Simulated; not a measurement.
All numbers below come from DFT PBE, scalar-relativistic, plane waves, PAW. All cells share a 420 eV cutoff and Γ-centred k meshes spaced at most about 0.3 Å⁻¹ (about 0.25 or finer for metals, 2π included). No spin polarisation.

The zero of energy is the elements' standard structures at the same level (O₂ as a molecule); no fitted shifts are applied.

These are static total energies at zero pressure. Larger cells and other orderings weren't all tried, so the list isn't exhaustive. Kohn–Sham gaps at this level usually fall short of measured ones. The reference form of S is held partly by dispersion forces, which this level lacks.

A search for Zn4S3O gave 5 distinct relaxed structures. Coordination counts O or S atoms around Zn (for each partner element, those within 1.25 times its shortest distance or 1.15 times the sum of covalent radii, where it is the nearest in units of that sum or under 1.3; a plus sign parts groups by distance over the sum of covalent radii; a slash parts the counts of unlike sites). Cells relaxed within their symmetry can be saddle points.

Task: Which structure of Zn4S3O came out lowest?

Result: The one with S and O ordered on zinc blende sites, space group I-42m (No. 121), reached from: S and O ordered on zinc blende sites. It has a = 5.245 Å, c = 10.399 Å, 17.9 Å³/atom, a gap of 1.34 eV on the mesh. Zn has 1 O at 2.04 Å and 3 S at 2.34–2.37 Å; around S on a site of symmetry -4 lie 4 Zn at 2.34 Å; around S on a site of symmetry -42m lie 4 Zn at 2.37 Å; around O lie 4 Zn at 2.04 Å. Its energy over the elements is −0.923 eV/atom. A negative formation energy is needed for stability but isn't enough: competing phases decide. An observed structure of this formula, if there is one, may be missing.

Space group I-42m (No. 121). a = 5.245 Å, b = 5.245 Å, c = 10.399 Å, α = 90.00°, β = 90.00°, γ = 90.00°
```json
{"atom": "Zn", "site": "8i", "symmetry": "..m", "x": "0.2764", "y": "0.2764", "z": "0.3852"}
{"atom": "S", "site": "4d", "symmetry": "-4..", "x": "0.5000", "y": "0.0000", "z": "0.2500"}
{"atom": "S", "site": "2b", "symmetry": "-42m", "x": "0.5000", "y": "0.5000", "z": "0.0000"}
{"atom": "O", "site": "2a", "symmetry": "-42m", "x": "0.0000", "y": "0.0000", "z": "0.0000"}
```

Task: How much higher is the I4/mmm structure with 15.1 Å³/atom and coordination Zn 4/5+1 (reached from: S and O ordered on rock salt sites)?

Result: 298 meV/atom. It has no gap on its mesh.

Task: How much higher is the Cmmm structure with 15.1 Å³/atom and coordination Zn 4/6 (reached from: S and O ordered on rock salt sites)?

Result: 0.34 eV/atom. It has no gap on its mesh.

Some types were kept out of the candidates beforehand, so the set may lack a known form.
